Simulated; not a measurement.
A free-standing Janus 1T monolayer of BiSCl, relaxed with r2SCAN: 4 runs, each a construction of maximally localised Wannier functions. In-plane lattice: a = 4.038 Å, b = 4.038 Å, γ = 120.0°; thickness between the outer nuclei 3.17 Å. Around Bi lie 3 S at 2.73 Å and 3 Cl at 2.92 Å; around S lie 3 Bi at 2.73 Å; around Cl lie 3 Bi at 2.92 Å. No magnetic order and no zero-point or thermal motion; the cell was built from a prototype and may be hypothetical.

```xyz
3
Lattice="4.0378 0.0000 0.0000 -2.0189 3.4968 0.0000 0.0000 0.0000 29.8220" Properties=species:S:1:pos:R:3 pbc="T T F"
Bi    0.0000    0.0000    9.1142
S     0.0000    2.3312   10.5282
Cl    2.0189    1.1656    7.3576
```
The sheet repeats along a and b alone.

Windows count from the top of the filled bands; a dash means that no such window was set (without an outer window there is no disentanglement).

```json
{"functional": "PBE", "SCF mesh": "6×6×1", "trial orbitals": "Cl s, Cl p, S s, S p", "functions": "8", "mesh": "6×6×1", "window (eV)": "–", "frozen (eV)": "–", "Ω total (Å²)": "17.64", "Ω invariant (Å²)": "16.22", "largest spread (Å²)": "3.51", "least projectability": "0.50", "interpolation miss of the model's filled bands (eV, to the nearest computed level)": "0.012"}
{"functional": "PBE", "SCF mesh": "6×6×1", "trial orbitals": "Cl p, S p", "functions": "6", "mesh": "6×6×1", "window (eV)": "–", "frozen (eV)": "–", "Ω total (Å²)": "15.70", "Ω invariant (Å²)": "15.48", "largest spread (Å²)": "3.17", "least projectability": "0.66", "interpolation miss of the model's filled bands (eV, to the nearest computed level)": "0.014"}
{"functional": "r2SCAN", "SCF mesh": "6×6×1", "trial orbitals": "Cl s, Cl p, S s, S p", "functions": "8", "mesh": "6×6×1", "window (eV)": "–", "frozen (eV)": "–", "Ω total (Å²)": "17.08", "Ω invariant (Å²)": "15.74", "largest spread (Å²)": "3.32", "least projectability": "0.51", "interpolation miss of the model's filled bands (eV, to the nearest computed level)": "0.010"}
{"functional": "PBE+SOC", "SCF mesh": "6×6×1", "trial orbitals": "Cl s, Cl p, S s, S p", "functions": "16", "mesh": "6×6×1", "window (eV)": "–", "frozen (eV)": "–", "Ω total (Å²)": "35.46", "Ω invariant (Å²)": "32.57", "largest spread (Å²)": "3.37", "least projectability": "0.51", "interpolation miss of the model's filled bands (eV, to the nearest computed level)": "–"}
```

Only the levels marked +SOC include spin-orbit coupling.

Run times: 4 timed runs behind this (inputs of 3 atoms) took 10 to 14 s of wall time each, on one NVIDIA H100 GPU, with 2 threads of AMD EPYC 7R13 (Zen 3). The hosts were shared, so the times are rough. The program was a development build.
